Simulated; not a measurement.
A 12-atom cell of Zr3SiO8 built on tetragonal HfO2 (relaxed group Pmm2) (it has left that coordination) was relaxed with 3 functionals, cell and atoms free, the symmetry of the start kept (meshes: PBE 6×4×6, r2SCAN 6×4×4, PBEsol 6×4×4). Note: simulated data, non-magnetic, for a generated structure that need not be the stable one.

The PBE result:
Space group Pmm2 (No. 25). a = 3.468 Å, b = 7.141 Å, c = 5.465 Å, α = 90.00°, β = 90.00°, γ = 90.00°
```csv
atom,site,symmetry,x,y,z
Zr,2g,m..,0.0000,0.7571,0.9905
Zr,1c,mm2,0.5000,0.0000,0.4757
O,2h,m..,0.5000,0.7156,0.6577
O,2h,m..,0.5000,0.7652,0.1769
O,1a,mm2,0.0000,0.0000,0.2881
O,1a,mm2,0.0000,0.0000,0.7701
Si,1d,mm2,0.5000,0.5000,0.5247
O,1b,mm2,0.0000,0.5000,0.4007
O,1b,mm2,0.0000,0.5000,0.8906
```

Space group Pmm2 (No. 25), orthorhombic; conventional cell a = 3.468 Å, b = 7.141 Å, c = 5.465 Å, 11.28 Å³ an atom. Zr is surrounded by 7 O at 1.92–2.53 Å; Zr is surrounded by 8 O at 2.01–2.37 Å; O is surrounded by 1 Si at 1.70 Å and 3 Zr at 2.26–2.53 Å; O is surrounded by 3 Zr at 2.01–2.34 Å; O is surrounded by 4 Zr at 2.01–2.38 Å; O is surrounded by 4 Zr at 2.11–2.37 Å; Si is surrounded by 4 O at 1.70–1.86 Å; O is surrounded by 2 Si at 1.86 Å (further sites aren't listed).

Q: Order the functionals by the relaxed volume, smallest first.
A. PBE
B. r2SCAN
C. PBEsol

A: C (10.79 Å³/atom), B (11.04 Å³/atom), A (11.28 Å³/atom).

Q: How does the cell change with PBEsol?

A: a = 3.457 Å, b = 7.013 Å, c = 5.340 Å; the volume differs by -4.4 % from PBE's. Around Zr lie 7 O at 1.90–2.50 Å; around Zr lie 8 O at 2.02–2.33 Å; around O lie 1 Si at 1.71 Å and 3 Zr at 2.21–2.50 Å (further sites aren't listed).

Q: How does the cell change with r2SCAN?

A: a = 3.424 Å, b = 7.152 Å, c = 5.410 Å; the volume differs by -2.1 % from PBE's. Zr is surrounded by 7 O at 1.90–2.47 Å; Zr is surrounded by 8 O at 2.01–2.32 Å; O is surrounded by 1 Si at 1.69 Å and 3 Zr at 2.29–2.47 Å (further sites aren't listed).

Q: Held at the r2SCAN cell, what mean stress does PBE find, and does its sign point to its own minimum?

A: Yes. PBE +4.49 GPa, and its relaxed volume is +2.2 % from r2SCAN's. Compression counts positive, so a positive stress asks for a larger cell.

Wall time of the runs with 12 atoms in the input: PBE band structure, 11 s; r2SCAN relaxation, 39 s; PBE relaxation, 51 s; PBEsol relaxation, 61 s. They ran on one NVIDIA H100 GPU, with 2 threads of AMD EPYC 7R13 (Zen 3). The times give a sense of scale, and aren't a controlled comparison. The hosts were shared, and the program was a development build.
